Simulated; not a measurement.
Level of theory: DFT PBE, scalar-relativistic, plane waves, PAW. Settings: cutoff 420 eV, Γ-centred meshes spaced at most about 0.3 Å⁻¹ (2π included), Gaussian smearing. No spin polarisation.

Temperature and zero-point effects are left out.

Two relaxed structures of Zn2CdTe3:

A.

```cif
data_structure
_symmetry_space_group_name_H-M 'P3m1'
_symmetry_Int_Tables_number 156
_cell_length_a 4.4579
_cell_length_b 4.4579
_cell_length_c 22.1123
_cell_angle_alpha 90.000
_cell_angle_beta 90.000
_cell_angle_gamma 120.000
_cell_volume 380.56
loop_
_atom_site_label
_atom_site_type_symbol
_atom_site_symmetry_multiplicity
_atom_site_Wyckoff_symbol
_atom_site_fract_x
_atom_site_fract_y
_atom_site_fract_z
_atom_site_occupancy
Zn1 Zn 1 b 0.33333 0.66667 0.00173 1
Zn2 Zn 1 c 0.66667 0.33333 0.16175 1
Zn3 Zn 1 c 0.66667 0.33333 0.50134 1
Zn4 Zn 1 c 0.66667 0.33333 0.84131 1
Cd1 Cd 1 b 0.33333 0.66667 0.33388 1
Cd2 Cd 1 b 0.33333 0.66667 0.67351 1
Te1 Te 1 b 0.33333 0.66667 0.12312 1
Te2 Te 1 b 0.33333 0.66667 0.46286 1
Te3 Te 1 b 0.33333 0.66667 0.80248 1
Te4 Te 1 c 0.66667 0.33333 0.28279 1
Te5 Te 1 c 0.66667 0.33333 0.62245 1
Te6 Te 1 c 0.66667 0.33333 0.96278 1
```

B.

```cif
data_structure
_symmetry_space_group_name_H-M 'P6_3mc'
_symmetry_Int_Tables_number 186
_cell_length_a 4.4572
_cell_length_b 4.4572
_cell_length_c 22.1114
_cell_angle_alpha 90.000
_cell_angle_beta 90.000
_cell_angle_gamma 120.000
_cell_volume 380.43
loop_
_atom_site_label
_atom_site_type_symbol
_atom_site_symmetry_multiplicity
_atom_site_Wyckoff_symbol
_atom_site_fract_x
_atom_site_fract_y
_atom_site_fract_z
_atom_site_occupancy
Zn1 Zn 2 b 0.33333 0.66667 0.00314 1
Zn2 Zn 2 b 0.33333 0.66667 0.66327 1
Cd1 Cd 2 b 0.33333 0.66667 0.33540 1
Te1 Te 2 b 0.33333 0.66667 0.12461 1
Te2 Te 2 b 0.33333 0.66667 0.46427 1
Te3 Te 2 b 0.33333 0.66667 0.78431 1
```

Question: Which placement of the atoms is lower in energy, and by how much?

Answer: They are level within the accuracy (under 1 meV/atom apart). The two share one framework of sites and differ in which element sits where. A has Zn and Cd ordered on wurtzite sites, space group P3m1 (No. 156), 31.7 Å³/atom and a gap of 0.71 eV on its mesh; B has Zn and Cd ordered on wurtzite sites, space group P6_3mc (No. 186), 31.7 Å³/atom and a gap of 0.73 eV. Counting Te atoms around Cd and Zn (those within 1.25 times the shortest such distance or 1.15 times the sum of covalent radii, 1.27 where that leaves under three), A and B both have Zn 4, Cd 4. Both come from invented guesses. The lowest form computed isn't among them: it has Zn and Cd ordered on zinc blende sites, space group P3m1 (No. 156), 31.7 Å³/atom and lies 5 meV/atom below the best shown.

These runs have no spin–orbit coupling, which can matter for Te. Kohn–Sham gaps at this level usually fall short of measured ones. The missing spin–orbit coupling can work the other way here. Cells relaxed within their symmetry can be saddle points.
